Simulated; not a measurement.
NiO:

```
Ni O
1.0
     2.50462    0.00000    0.00000
     0.00000    2.50462    0.00000
     0.00000    0.00000    2.50462
Ni O
1 1
Direct
  0.00000 0.00000 0.00000
  0.50000 0.50000 0.50000
```

Measurements of this composition are mostly on another form, of space group No. 225.

Base run:

```yaml
Program: an electronic-structure code
Functional: PBE
Potentials_or_basis: built-in PAW
Cutoff: "420 eV (not typed: the program's choice for these potentials)"
k_mesh: 9 × 9 × 9
Occupations: fermi-dirac, width 0.05 eV
Spin: collinear spin, ferromagnetic start
Starting_moments: "[0.8, 0.0] μB"
Fixed_moment: 0.8 μB
```

Its results: pressure 25.5 GPa; site moments Ni +0.63; O +0.17 μB.

Task: After a change of settings the same cell gave: pressure 29.1 GPa; site moments Ni +1.13; O +0.38 μB. Which change was it?
A. fixed moment from 0.8 μB to 1.5 μB; moments at the start from [0.8, 0.0] to [1.5, 0.0]
B. fixed moment from 0.8 μB to 0.5 μB; moments at the start from [0.8, 0.0] to [0.5, 0.0]
C. fixed moment from 0.8 μB to 0.2 μB; moments at the start from [0.8, 0.0] to [0.2, 0.0]
D. fixed moment from 0.8 μB to 1.2 μB; moments at the start from [0.8, 0.0] to [1.2, 0.0]

Result: A.

Caveats: the total moment is fixed, so each spin has its own Fermi level; a cell with one magnetic atom can't hold antiferromagnetic order, which such compounds often take; the thresholds are loose for stress; the pressure on the cell as given is tens of GPa (some runs).

Time and hardware: 7 timed runs behind this (PBE single point; inputs of 2 atoms) took 2.4 to 3.5 s of wall time each (median 2.6 s), on 2 threads of AMD EPYC 7571. Launch command: `dft run input.yaml --threads 2 --pin off --max-ram 5632MiB --backend cpu --events-out ev --progress --plain --runs-dir out`. The hosts were shared, so the times are rough. The program was a development build.
